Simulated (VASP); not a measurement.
# NiO: Hubbard U by linear response

NiO, Fm-3m (no. 225), 16 atoms in the cell. PBE, linear-response Hubbard U; PAW potentials Ni, O (PBE set).

Shifted element: Ni; Shifted shell (l): 2; Cell repeated: 2 × 2 × 1; Shifts (eV): -0.15, 0.15.

## Input

INCAR.step1:
```
SYSTEM = NiO
PREC = Accurate
ENCUT = 600
EDIFF = 1E-7
NELM = 200
ALGO = Normal
ISMEAR = 0
SIGMA = 0.05
LREAL = .FALSE.
LASPH = .TRUE.
LMAXMIX = 4
LORBIT = 11
LWAVE = .TRUE.
LCHARG = .TRUE.
GGA = PE
ISPIN = 2
MAGMOM = 2 2 2 2 -2 -2 -2 -2 0 0 0 0 0 0 0 0
AMIX = 0.2
BMIX = 1E-4
AMIX_MAG = 0.8
BMIX_MAG = 1E-4
```

INCAR.step2, as INCAR.step1 but for:
```
- LWAVE = .TRUE.
- LCHARG = .TRUE.
+ LWAVE = .FALSE.
+ LCHARG = .FALSE.
+ LDAU = .TRUE.
+ LDAUTYPE = 3
+ LDAUL = 2 -1 -1
+ LDAUU = -0.15 0 0
+ LDAUJ = -0.15 0 0
+ LDAUPRINT = 1
+ ISTART = 1
+ ICHARG = 11
```

INCAR.step3, as INCAR.step2 but for:
```
- ICHARG = 11
+ ICHARG = 1
```

INCAR.step4, as INCAR.step3 but for:
```
- LDAUU = -0.15 0 0
- LDAUJ = -0.15 0 0
- ICHARG = 1
+ LDAUU = 0.15 0 0
+ LDAUJ = 0.15 0 0
+ ICHARG = 11
```

INCAR.step5, as INCAR.step4 but for:
```
- ICHARG = 11
+ ICHARG = 1
```

KPOINTS:
```
Automatic mesh
0
Gamma
  5 5 5
  0 0 0
```

POSCAR:
```
NiO
1.0
    0.0000000000      4.1718032828      4.1718032828
    4.1718032828      0.0000000000      4.1718032828
    4.1718032828      2.0859016414     -2.0859016414
Ni Ni O
1 7 8
Direct
    0.0000000000      0.0000000000      0.0000000000
    0.0000000000      0.5000000000      0.0000000000
    0.5000000000      0.0000000000      0.0000000000
    0.5000000000      0.5000000000      0.0000000000
    0.2500000000      0.0000000000      0.5000000000
    0.2500000000      0.5000000000      0.5000000000
    0.7500000000      0.0000000000      0.5000000000
    0.7500000000      0.5000000000      0.5000000000
    0.3750000000      0.2500000000      0.2500000000
    0.3750000000      0.7500000000      0.2500000000
    0.8750000000      0.2500000000      0.2500000000
    0.8750000000      0.7500000000      0.2500000000
    0.1250000000      0.2500000000      0.7500000000
    0.1250000000      0.7500000000      0.7500000000
    0.6250000000      0.2500000000      0.7500000000
    0.6250000000      0.7500000000      0.7500000000
```

Commands (each step's output is kept before the next begins):
```
cat potpaw_PBE.64/Ni/POTCAR potpaw_PBE.64/Ni/POTCAR potpaw_PBE.64/O/POTCAR > POTCAR
cp INCAR.step1 INCAR
mpirun -np 8 vasp_std > vasp.out
cp CHGCAR CHGCAR.0
cp WAVECAR WAVECAR.0
cp INCAR.step2 INCAR
mpirun -np 8 vasp_std > vasp.out
cp CHGCAR.0 CHGCAR
cp WAVECAR.0 WAVECAR
cp INCAR.step3 INCAR
mpirun -np 8 vasp_std > vasp.out
cp CHGCAR.0 CHGCAR
cp WAVECAR.0 WAVECAR
cp INCAR.step4 INCAR
mpirun -np 8 vasp_std > vasp.out
cp CHGCAR.0 CHGCAR
cp WAVECAR.0 WAVECAR
cp INCAR.step5 INCAR
mpirun -np 8 vasp_std > vasp.out
```

## Result

- U (eV): 5.0
- Bare response (electrons/eV): 0.327
- Relaxed response (electrons/eV): 0.123

Electrons in the shifted shell, density kept fixed:

| Shift (eV) | Electrons |
|---|---|
| -0.15 | 8.219 |
| 0.00 | 8.267 |
| 0.15 | 8.317 |

Electrons in the shifted shell, density relaxed:

| Shift (eV) | Electrons |
|---|---|
| -0.15 | 8.249 |
| 0.00 | 8.267 |
| 0.15 | 8.286 |

Limits: The slopes are limited by the printed digits (0.001 electrons) and by how far each density was converged; images of the shifted atom lie 5.1 Å apart; one step of the last printed digit moves U by about 0.2 eV.

VASP 6.6.1 took 949 s on 8 cores (Intel Xeon 6975P-C (Granite Rapids)), a shared host.
